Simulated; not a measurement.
## Be₃ZnSe₄: rattling a relaxed structure

The structure comes from a generated guess, relaxed at this level; another structure or a mixture of phases may lie lower.

Method: DFT PBE, scalar-relativistic, plane waves, PAW. Cutoff 420 eV; k points 6×6×2 on the computed 8-atom cell (Γ-centred); Gaussian smearing, width 0.02 eV; no spin polarisation.

The cell below (8 atoms, space group P-4m2 (No. 115)) is relaxed within its symmetry.

```
Be Zn Se
1.0
     3.74595    0.00000    0.00000
     0.00000    3.74595    0.00000
     0.00000    0.00000   10.71981
Be Zn Se
3 1 4
Cartesian
  1.8730 1.8730 2.8144
  0.0000 0.0000 5.3599
  1.8730 1.8730 7.9055
  0.0000 0.0000 0.0000
  1.8730 0.0000 4.0889
  0.0000 1.8730 6.6309
  1.8730 0.0000 9.1570
  0.0000 1.8730 1.5628
```

For the test it was strained at random (σ = 1.5 % a component), the atoms were moved at random (σ = 0.10 Å), and all was relaxed again on a coarse 4×4×2 mesh (in the run’s order of axes) with 0.10 eV smearing, with no symmetry imposed.

Q: Does it come back?

A: It returns, within 1 meV/atom of the unmoved cell on that mesh and with the same symmetry when read at 0.1 Å. So it is stable against the distortions that fit this cell and that this random move excites. Modes that don't fit the cell aren't tested.

Wall-clock times with 8 atoms in the input, where recorded: PBE single point, 3.3 s; PBE cell relaxation (2 runs), 25 to 38 s each. They ran on one thread of Intel Xeon 6975P-C (Granite Rapids). Each time covers all that its run computed. The hosts were shared with other jobs. The program was a development build.
